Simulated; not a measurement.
**Settings compared: NiHS$_{2}$**

Run with:

```bash
dft run input.yaml --threads 1 --pin off --max-ram 2560MiB --backend cpu --events-out ev --progress --plain --runs-dir out
```

input.yaml:

```yaml
crystal:
  lattice:
    - [5.79284583, 0.0, 0.0]
    - [0.0, 5.12086678, 0.0]
    - [0.0, 0.0, 3.56840247]
  atoms:
    - { symbol: Ni, position: [0.0, 0.2617, 0.0], spin: -1.4 }
    - { symbol: Ni, position: [0.5, 0.7383, 0.5], spin: -1.4 }
    - { symbol: S, position: [0.3788, 0.4814, 0.0] }
    - { symbol: S, position: [0.8788, 0.5186, 0.5] }
    - { symbol: S, position: [0.6708, 0.0142, 0.0] }
    - { symbol: S, position: [0.1708, 0.9858, 0.5] }
    - { symbol: H, position: [0.5275, 0.211, 0.0] }
    - { symbol: H, position: [0.0275, 0.789, 0.5] }
kpoints:
  mp_grid: { grid: [3, 4, 5], shift: [0, 0, 0] }
magnetization:
  spin_polarized: true
scf:
  occupations: { method: methfessel_paxton, width: 0.0116 }
hamiltonian:
  pseudopotentials: { kind: paw }
  xc: r2scan
  hubbard:
    projectors: all-electron-ortho-atomic
    sites: [{ species: Ni, l: d, u_eff: 4.25 }]
basis:
  ecutwfc: 500
output:
  forces: true
  stress: true
  eigenvalues: true
```

Origin of the cell: a known structure type with other elements, at an estimated volume, so it need not be a known compound.

Output of this run (shortened):

```
Ni: projections on atomic orbitals take those of the free atom [Ne] 3s2 3p6 3d8 4s2, of charge +0.00 (hamiltonian.pseudopotentials.projection_atoms); the dataset's partial waves leave at most […]
S: projections on atomic orbitals take those of the free atom [Ne] 3s2 3p4, of charge +0.00 (hamiltonian.pseudopotentials.projection_atoms); the dataset's partial waves leave at most 1.6e-7 o […]
H: projections on atomic orbitals take those of the free atom 1s1, of charge +0.00 (hamiltonian.pseudopotentials.projection_atoms); the dataset's partial waves leave at most 1.2e-11 of an orb […]
Pseudopotentials: kind: paw
Pseudopotential: Ni, paw, valence charge 18, recommended cutoff 500 eV (meta_gga), Ni.paw
Pseudopotential: S, paw, valence charge 6, recommended cutoff 500 eV (meta_gga), S.paw
Pseudopotential: H, paw, valence charge 1, recommended cutoff 500 eV (meta_gga), H.paw
Functional definition: r2SCAN
  exchange = r2scan_x(k0 = k0, k1 = k1, a1 = a1)
  correlation = r2scan_c
Crystal: 8 atoms, lattice volume = 105.854 Å³
[… 15 lines left out …]
Initial density: superposition of atomic densities (chi_scale 0.1, normalization cell, long waves kept (reshape's long-wave potential 0.00 eV rms))
Starting moments: Σ|m| = 2.8 μB on 2 of 8 sites
Functional: x = r2scan, c = r2scan; τ floored in thin density (d = 2e-4 eV/Å³)
SCF iter   1: F=—  HF=-15344.347957 eV  Δρ=1.59e-1  dr2=3.52e1  dr2_τ=1.07e-1  dr2_m=4.17e0  M=-0.634 μB ∫|m|=0.818 μB
SCF iter   2: F=—  HF=-15342.321076 eV  Δρ=6.65e-2  dr2=8.35e0  dr2_τ=8.22e-2  dr2_m=1.48e-1  M=-2.000 μB ∫|m|=2.217 μB  defer=159  κ⁻¹=1.0e0(r=1)
SCF iter   3: F=—  HF=-15341.987372 eV  Δρ=2.85e-2  dr2=9.91e-1  dr2_τ=2.08e-2  dr2_m=1.47e-1  M=-1.783 μB ∫|m|=1.960 μB  defer=183  κ⁻¹=1.0e-3(r=2)
SCF iter   4: F=—  HF=-15342.305375 eV  Δρ=1.53e-2  dr2=1.32e-1  dr2_τ=2.57e-3  dr2_m=9.98e-2  M=-2.000 μB ∫|m|=2.263 μB  defer=173  κ⁻¹=2.2e-4(r=3)
SCF iter   5: F=—  HF=-15342.625137 eV  Δρ=1.74e-2  dr2=3.43e-1  dr2_τ=1.13e-3  dr2_m=6.03e-2  M=-2.002 μB ∫|m|=2.545 μB  defer=173  κ⁻¹=4.9e-5(r=4)
[… 19 lines left out …]
SCF iter  25: F=—  HF=-15343.495980 eV  S|Δr|=    0.00e0  Δρ=2.62e-5  dr2=9.66e-7  dr2_τ=6.82e-9  dr2_m=2.86e-8  M=-2.033 μB ∫|m|=3.839 μB  defer=170  κ⁻¹=3.0e-3(r=4)
SCF iter  26: F=—  HF=-15343.495989 eV  S|Δr|=    0.00e0  Δρ=1.99e-5  dr2=5.27e-7  dr2_τ=3.18e-9  dr2_m=1.78e-8  M=-2.033 μB ∫|m|=3.840 μB  defer=170  κ⁻¹=2.1e-3(r=5)
SCF iter  27: F=—  HF=-15343.495989 eV  S|Δr|=    0.00e0  Δρ=1.32e-5  dr2=2.03e-7  dr2_τ=1.44e-9  dr2_m=6.16e-9  M=-2.033 μB ∫|m|=3.840 μB  defer=170  κ⁻¹=2.0e-3(r=6)
SCF iter  28: F=—  HF=-15343.495990 eV  S|Δr|=    0.00e0  Δρ=8.12e-6  dr2=7.57e-8  dr2_τ=4.06e-10  dr2_m=3.86e-9  M=-2.033 μB ∫|m|=3.840 μB  κ⁻¹=1.6e-3(r=7)
SCF iter  29: F=-15343.495990 eV  HF=-15343.495990 eV  S|Δr|=    0.00e0  Δρ=3.16e-6  dr2=1.44e-8  dr2_τ=1.81e-10  dr2_m=6.99e-10  M=-2.033 μB ∫|m|=3.840 μB
SCF 1 converged in 29 iterations: F = -15343.495990 eV  dr2 = 1.44e-8
this state was not tested for a lower state beside it, because cold or Methfessel-Paxton smearing, or corrected tetrahedra, fill the levels in a way that the test cannot read (fill_not_monotonic; see scf.lower_state_search)
SCF converged after 29 iterations
Magnetization: -2.0333 μB (29.9833 up, 32.0167 down)
Absolute magnetization: 3.8357 μB (∫|ρ↑−ρ↓|, with the PAW one-centre terms)
Spin contamination: 1.0020 ħ² per cell (⟨S²⟩ above its minimum at these occupations)
Per-site moments (μB) at R_I (Å): [(-1.423901, 0.944527), (-1.423901, 0.944527), (0.088592, 0.672685), (0.088592, 0.672685), (0.017682, 0.538581), (0.017682, 0.538581), (0.004835, 0.538581), (0.004835, 0.538581)]
Free energy (F): -15343.495990 eV
Harris-Foulkes:  -15343.495990 eV  (|F-HF|=3.78e-8)
Internal energy: -15343.495891 eV  (E = F + TS)
E sigma→0 (E₀):  -15343.495966 eV
Entropy (-TS):   -0.000099 eV (-0.012 meV/atom)
Fermi energy:    8.256436 eV
--- Per-component energies (eV) ---
  E_band       = -992.966094
  E_kinetic    = 1014.205965
  E_local      = -10516.131060  (includes V_loc(G=0)·N_el)
  E_nonlocal   = 1401.214734
  E_hartree    = 4437.783844
  E_xc         = -541.832289
  E_vxc        = -635.174777  (∫ρ·V_xc dr)
  E_hubbard    = 2.146984  (on-site DFT+U / exact-exchange correction)
  E_vhub       = -31.417144  (the Hubbard potential's part of the band-sum identity)
  E_paw        = -5726.400599  (= ΣΔE_a)
  E_vpaw       = -1136.750107  (= ΣTr[D̂ρ^β])
  E_aug_tail   = -0.000360  (compensation charges beyond the density's cutoff)
  E_vtau       = 35.525348  (kinetic-family band-sum trace: ∫τ·v_τ [+ j·A + Jᵃ·Aᵃ] dr)
[… 10 lines left out …]
  atom   5  S      2.044318    -3.799578     0.000000
  atom   6  S      2.044318     3.799578     0.000000
  atom   7  H     -1.488418     1.635766     0.000000
  atom   8  H     -1.488418    -1.635766     0.000000
  max |Σ_I F_I| component: 7.03e-5 eV/Å
--- Stress (GPa, compression-positive) ---
       12.288852      -0.000000      -0.000000
       -0.000000      17.545928      -0.000000
       -0.000000      -0.000000       0.379703
  P = ⅓ Tr σ = 10.0715 GPa (100.715 kbar)
Occupation matrices written to <dir>
```

The same input was run again with these changes:

1. `scf.initial_density.chi_scale` default → 0.0; `scf.eigensolver.kind` default → davidson; `basis.precision` default → f64
2. `scf.mixing.algorithm` default → msr1; `scf.mixing.beta` default → 0.3; `scf.mixing.ndim` default → 4; `scf.occupations.method` methfessel_paxton → cold; `scf.occupations.width` 0.0116 → 0.05
3. `basis.ecutwfc` 500 → "800 eV"
4. `scf.eigensolver.kind` default → davidson; `basis.precision` default → f64; `basis.ecutwfc` 500 → "33.1 Ry"; `hamiltonian.xc` r2scan → revpbe

| run | end | SCF iterations | P (GPa) | max force component (eV/Å) | moment (μB) | ΔE(σ→0) (meV/atom) |
| --- | --- | --- | --- | --- | --- | --- |
| base | converged | 29 | 10.07 | 3.800 | 2.03 | 0 |
| 1 | converged | 27 | 10.07 | 3.800 | 2.03 | 0.00 |
| 2 | converged | 28 | 10.07 | 3.809 | 2.03 | -0.04 |
| 3 | converged | 29 | 10.07 | 3.797 | 2.03 | -1.71 |
| 4 | converged | 34 | 10.54 | 3.981 | 2.00 | – |

Energies are compared only where functional, datasets, charge and starting cell are the same.

Caveats of the base run: one start, so the magnetic state may not be the lowest; the k mesh is coarse if the cell is a metal.

Run 4: forces of this functional can be a tenth off on datasets made under PBE.

The base run took 2.1 min on 1 thread of Arm Neoverse V2, with other jobs on the host, peak memory 0.72 GiB, from the program's own first density.
